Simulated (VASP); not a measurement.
# Be: equation of state in the RPA

Be, Im-3m (no. 229), 1 atom in the cell. PBE, RPA total energies; PAW potentials Be_GW (PBE set).

k mesh of the exchange step: 10 × 10 × 10; Volumes (share of the given one): 0.92, 0.96, 1, 1.04, 1.08.

## Input

INCAR.step1:
```
SYSTEM = Be
ISMEAR   = 0              ! smearing method
SIGMA    = 0.1            ! smearing width, eV
EDIFF    = 1E-8           ! SCF threshold, eV
PREC     = Accurate       ! precision mode
LASPH    = .TRUE.         ! aspherical terms in the spheres
LREAL    = .FALSE.        ! projectors in reciprocal space
LCHARG   = .FALSE.        ! write CHGCAR
ENCUT    = 250            ! plane-wave cutoff, eV
GGA      = PE             ! functional
LWAVE    = .TRUE.         ! write WAVECAR
ALGO     = Normal         ! electronic algorithm
KPAR     = 8             
```

INCAR.step2, as INCAR.step1 but for:
```
- LWAVE = .TRUE.
- ALGO = Normal
+ ALGO = Eigenval
+ NELM = 1
+ LWAVE = .FALSE.
+ PRECFOCK = Fast
+ LHFCALC = .TRUE.
+ AEXX = 1.0
+ ALDAC = 0.0
+ AGGAC = 0.0
```

INCAR.step3, as INCAR.step2 but for:
```
- ALGO = Eigenval
- NELM = 1
- LHFCALC = .TRUE.
- AEXX = 1.0
- ALDAC = 0.0
- AGGAC = 0.0
- KPAR = 8
+ ALGO = ACFDT
+ NOMEGA = 16
+ ESF_SPLINES = .TRUE.
```

KPOINTS:
```
k-points
0
Gamma
  10 10 10
```

POSCAR.step1:
```
Be
1.0
   -1.2187714351      1.2187714351      1.2187714351
    1.2187714351     -1.2187714351      1.2187714351
    1.2187714351      1.2187714351     -1.2187714351
Be
1
Direct
    0.0000000000      0.0000000000      0.0000000000
```

POSCAR.step4:
```
Be
1.0
   -1.2361848083      1.2361848083      1.2361848083
    1.2361848083     -1.2361848083      1.2361848083
    1.2361848083      1.2361848083     -1.2361848083
Be
1
Direct
    0.0000000000      0.0000000000      0.0000000000
```

POSCAR.step7:
```
Be
1.0
   -1.2531209513      1.2531209513      1.2531209513
    1.2531209513     -1.2531209513      1.2531209513
    1.2531209513      1.2531209513     -1.2531209513
Be
1
Direct
    0.0000000000      0.0000000000      0.0000000000
```

POSCAR.step10:
```
Be
1.0
   -1.2696112759      1.2696112759      1.2696112759
    1.2696112759     -1.2696112759      1.2696112759
    1.2696112759      1.2696112759     -1.2696112759
Be
1
Direct
    0.0000000000      0.0000000000      0.0000000000
```

POSCAR.step13:
```
Be
1.0
   -1.2856840110      1.2856840110      1.2856840110
    1.2856840110     -1.2856840110      1.2856840110
    1.2856840110      1.2856840110     -1.2856840110
Be
1
Direct
    0.0000000000      0.0000000000      0.0000000000
```

Commands (each step's output is kept before the next begins):
```
cat potpaw_PBE.64/Be_GW/POTCAR > POTCAR
cp INCAR.step1 INCAR
cp POSCAR.step1 POSCAR
mpirun -np 8 vasp_std > vasp.out
cp INCAR.step2 INCAR
mpirun -np 8 vasp_std > vasp.out
rm WAVECAR CHG
cp INCAR.step3 INCAR
mpirun -np 8 vasp_std > vasp.out
rm WAVECAR CHG
cp INCAR.step1 INCAR
cp POSCAR.step4 POSCAR
mpirun -np 8 vasp_std > vasp.out
cp INCAR.step2 INCAR
mpirun -np 8 vasp_std > vasp.out
rm WAVECAR CHG
cp INCAR.step3 INCAR
mpirun -np 8 vasp_std > vasp.out
rm WAVECAR CHG
cp INCAR.step1 INCAR
cp POSCAR.step7 POSCAR
mpirun -np 8 vasp_std > vasp.out
cp INCAR.step2 INCAR
mpirun -np 8 vasp_std > vasp.out
rm WAVECAR CHG
cp INCAR.step3 INCAR
mpirun -np 8 vasp_std > vasp.out
rm WAVECAR CHG
cp INCAR.step1 INCAR
cp POSCAR.step10 POSCAR
mpirun -np 8 vasp_std > vasp.out
cp INCAR.step2 INCAR
mpirun -np 8 vasp_std > vasp.out
rm WAVECAR CHG
cp INCAR.step3 INCAR
mpirun -np 8 vasp_std > vasp.out
rm WAVECAR CHG
cp INCAR.step1 INCAR
cp POSCAR.step13 POSCAR
mpirun -np 8 vasp_std > vasp.out
cp INCAR.step2 INCAR
mpirun -np 8 vasp_std > vasp.out
rm WAVECAR CHG
cp INCAR.step3 INCAR
mpirun -np 8 vasp_std > vasp.out
```

## Result

- RPA volume at rest (Å³/atom): 8.01
- RPA bulk modulus (GPa): 119
- PBE volume at rest (Å³/atom): 7.87
- PBE bulk modulus (GPa): 124
- Exact exchange without correlation: volume at rest (Å³/atom): 8.19
- Exact exchange without correlation: bulk modulus (GPa): 118

Energy against volume (meV/atom, each curve from its lowest point):

| Volume (Å³/atom) | PBE | Exact exchange, no correlation | RPA total |
|---|---|---|---|
| 7.241 | 21.5 | 47.5 | 30.3 |
| 7.556 | 5 | 19.9 | 9.2 |
| 7.871 | 0 | 4.8 | 0 |
| 8.186 | 4.7 | 0 | 0.4 |
| 8.501 | 17.7 | 4.3 | 9.6 |

VASP 6.6.1 took 185 s on 8 cores (Intel Xeon 6975P-C (Granite Rapids)), a shared host.
